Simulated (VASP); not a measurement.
The system is Al2P3.

```
Al P
1.0
     3.48775    0.00000    0.00000
     0.00000    3.48775    0.00000
     0.00000    0.00000    6.46305
Al P
2 3
Direct
  0.50000 0.00000 0.25601
  0.00000 0.50000 0.74399
  0.00000 0.00000 0.00000
  0.50000 0.00000 0.63162
  0.00000 0.50000 0.36838
```

The cell was built by a generator and needn't be a form met in nature.

- Program: VASP 6.6.1
- Task: relaxation of cell and atoms
- Functional: PBE
- Potentials or basis: VASP PAW PBE potentials, release 64 (Al, P)
- Cutoff: 600 eV
- k mesh: 8 × 8 × 4
- Occupations: gaussian, width 0.05 eV
- Spin: no spin polarisation

At the start: pressure 7.6 GPa; volume 15.72 Å³/atom.

Problem. Where does the relaxation end?

Solution. Over 18 steps the energy falls by 49.7 meV/atom and the volume is 16.84 Å³/atom (+7.1 %); space group P-4m2 (No. 115, to 0.05 Å).

The path:
| step | energy change (eV) | largest force (eV/Å) | pressure (GPa) | volume (Å³) |
| --- | --- | --- | --- | --- |
| 1 | 0.0000 | 0.4454 | 7.56 | 78.62 |
| 2 | -0.1117 | 0.2252 | -3.06 | 87.37 |
| 3 | -0.1383 | 0.2723 | -0.21 | 84.52 |
| 4 | -0.1507 | 0.2774 | -0.22 | 84.55 |
| 5 | -0.1800 | 0.2509 | -0.20 | 84.60 |
| 6 | -0.2000 | 0.1683 | -0.04 | 84.66 |
| 7 | -0.2112 | 0.1207 | -0.16 | 84.65 |
| 8 | -0.2333 | 0.1466 | -0.39 | 84.61 |
| 9 | -0.1961 | 0.5222 | -0.56 | 84.53 |
| 10 | -0.2354 | 0.1645 | -0.45 | 84.60 |
| 11 | -0.2440 | 0.1023 | 0.19 | 83.98 |
| 12 | -0.2459 | 0.0596 | 0.65 | 83.55 |
| 13 | -0.2481 | 0.0293 | -0.21 | 84.30 |
| 14 | -0.2482 | 0.0337 | -0.08 | 84.18 |
| 15 | -0.2483 | 0.0216 | -0.02 | 84.12 |
| 16 | -0.2484 | 0.0248 | 0.06 | 84.04 |
| 17 | -0.2485 | 0.0213 | -0.01 | 84.11 |
| 18 | -0.2485 | 0.0170 | -0.10 | 84.19 |

Final structure:
```cif
data_structure
_symmetry_space_group_name_H-M 'P 1'
_symmetry_Int_Tables_number 1
_cell_length_a 3.5788
_cell_length_b 3.5788
_cell_length_c 6.5733
_cell_angle_alpha 90.000
_cell_angle_beta 90.000
_cell_angle_gamma 90.000
_cell_volume 84.19
loop_
_atom_site_label
_atom_site_type_symbol
_atom_site_fract_x
_atom_site_fract_y
_atom_site_fract_z
_atom_site_occupancy
Al1 Al 0.50000 0.00000 0.28248 1
Al2 Al 0.00000 0.50000 0.71752 1
P1 P 0.00000 0.00000 0.00000 1
P2 P 0.50000 0.00000 0.66608 1
P3 P 0.00000 0.50000 0.33392 1
```

Timing: the PBE cell relaxation behind this (5 atoms in its input) took 4.2 min (wall time) on one MPI rank of AMD EPYC 9R45 (Zen 5). The command was `mpirun -np 1 vasp_std > vasp.out`. The host was shared, so the time is rough.
